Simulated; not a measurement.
**Two states of SrMnO$_{3}$**

```
Mn O Sr
1.0
     0.00000    3.84169    3.84169
     3.84169    0.00000    3.84169
     3.84169    3.84169    0.00000
Mn O Sr
2 6 2
Direct
  0.00000 0.00000 0.00000
  0.50000 0.50000 0.50000
  0.75000 0.25000 0.25000
  0.25000 0.75000 0.75000
  0.25000 0.75000 0.25000
  0.75000 0.25000 0.75000
  0.25000 0.25000 0.75000
  0.75000 0.75000 0.25000
  0.25000 0.25000 0.25000
  0.75000 0.75000 0.75000
```

Level: PBE, with U_eff = 1.67 eV on Mn d (all-electron-ortho-atomic projectors); 420 eV; 5×5×5 Γ-centred mesh; fermi-dirac occupations (width 0.1 eV); the program, fixed geometry.

State A: Mn1 down, Mn2 up (collinear spin). State B: Mn1 up, Mn2 up (collinear spin).

Problem. Compare the two self-consistent states.

Solution. State A is lower by 17.6 meV an atom at zero smearing; in free energy at this smearing B lies +15.6 meV an atom from A.

```csv
state,free energy (meV/atom),largest moment in a small sphere (μB),net moment (μB/cell),gap on mesh (eV),pressure (GPa),largest force (eV/Å)
A,0.0,2.42,0.00,0.52,-1.6,0.00
B,15.6,2.54,6.19,metal,0.6,0.00
```

Origin: a known structure type with other elements, at an estimated volume, so it need not be a known compound. Caveats: another magnetic order, which this cell may not hold, can open a gap.

Time and hardware: of two timed runs behind this (inputs of 10 atoms), the shorter took 28 s of wall time and the longer 69 s, on 2 threads (processor not recorded). The program was a development build.
